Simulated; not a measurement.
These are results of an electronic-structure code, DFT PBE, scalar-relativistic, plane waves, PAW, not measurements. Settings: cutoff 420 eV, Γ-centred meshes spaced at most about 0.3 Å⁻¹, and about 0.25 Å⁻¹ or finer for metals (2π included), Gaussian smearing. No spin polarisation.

Each guess is relaxed in cell and atoms at zero pressure, on a coarse mesh first where it starts far from rest and then on a converged one. The steps can't lower the symmetry of the start, but it can rise. Energies are static (0 K, no zero-point motion).

Two unrelaxed guesses for Si₄PI:

A.

```
CELL_PARAMETERS angstrom
4.34675 0.00000 0.00000
-2.17338 3.76440 0.00000
0.00000 0.00000 8.76738
ATOMIC_POSITIONS crystal
Si 0.00000 0.00000 0.24392
Si 0.00000 0.00000 0.75608
Si 0.33333 0.66667 0.00000
Si 0.66667 0.33333 0.00000
P 0.00000 0.00000 0.50000
I 0.00000 0.00000 0.00000
```

B.

```
CELL_PARAMETERS angstrom
0.00000 4.06757 4.06757
4.06757 0.00000 4.06757
4.06757 4.06757 0.00000
ATOMIC_POSITIONS crystal
Si 0.87470 0.37510 0.37510
Si 0.37510 0.37510 0.37510
Si 0.37510 0.87470 0.37510
Si 0.37510 0.37510 0.87470
P 0.00000 0.00000 0.00000
I 0.75000 0.75000 0.75000
```

Problem. Which guess leads to the lower structure, and by how much?

Solution. B ends lower, by 0.55 eV/atom. A: P6/mmm at 23.9 Å³/atom → P6/mmm at 40.7 Å³/atom; B: F-43m at 22.4 Å³/atom → F-43m at 18.3 Å³/atom. Counting P or Si atoms around I (for each partner element, those within 1.25 times its shortest distance or 1.15 times the sum of covalent radii, where it is the nearest in units of that sum or under 1.3; a plus sign parts groups by distance over the sum of covalent radii; the shortest distance is added where it exceeds 1.18 times the sum of covalent radii), the end of A has I 6+2 and the end of B has I 12 from 3.2 Å. End of A. Conventional cell: a = 4.996 Å, c = 11.285 Å. Si on a site of symmetry 6mm has 1 P at 2.12 Å and 1 I at 3.52 Å; around P lie 2 Si at 2.12 Å; around I lie 6 Si at 2.88 Å and 2 Si at 3.52 Å; 1 more site not described. End of B. Conventional cell: a = 7.605 Å. Around Si lie 6 Si at 2.65–2.72 Å, 3 P at 3.15 Å and 3 I at 3.16 Å; around P lie 12 Si at 3.15 Å and 4 I at 3.29 Å; around I lie 12 Si at 3.16 Å and 4 P at 3.29 Å.

Ends held by symmetry can be saddle points. Neither end is the lowest form computed: that has space group P4/mmm (No. 123) and lies 0.45 eV/atom below the better end. Even the lowest of the cells shown lies +0.88 eV/atom against the elements. Weakly bound directions are ill-defined at this level, which has no dispersion term (P6/mmm), and this can change margins and order among such cells. Spin–orbit coupling, which can matter for I, is left out. Some types were kept out of the candidates beforehand, so the set may lack a known form.
